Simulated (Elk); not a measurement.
**Structural energies of virtual metals along a row**

Elk 11.2.3 (with local patches), all-electron APW+lo under LDA, scalar-relativistic bands without spin–orbit coupling, R·Kmax = 7.5, k spacing 0.17 Å⁻¹, smearing 0.05 to 0.08 eV. Each row is a metal of one kind of atom with the nuclear charge Z (fractional values are virtual atoms), in bcc, fcc and hcp (c/a = 1.62) at the volume given, which was set and not relaxed, so trends mix Z with V. N(EF) comes from the interpolated density of states. Spin is left out. Energies are extrapolated to zero smearing and carry up to 10 meV/atom of mesh noise.

```
    Z  V (Å³/atom)  fcc − bcc (meV/atom)  hcp − bcc (meV/atom)  N(EF) bcc (states/eV)  sphere radius (bohr)
19.28        64.90                    -6                    -5                   0.93                  2.60
19.48        51.56                    -4                    -1                   0.85                  2.60
30.08        13.61                     ?                     ?                   0.29                  2.34
31.55        19.00                    -9                    -7                   0.46                  2.60
```

Question: What belongs in the row "30.08", column "fcc − bcc (meV/atom)"?

Answer: -92.

Question: What belongs in the row "30.08", column "hcp − bcc (meV/atom)"?

Answer: -84.

Run times: 12 timed runs behind this needed 13 to 56 s of wall time each (median 20 s), on one thread of Arm Neoverse N1. Launch command: `OMP_NUM_THREADS=1 elk`. The hosts were shared with other jobs.
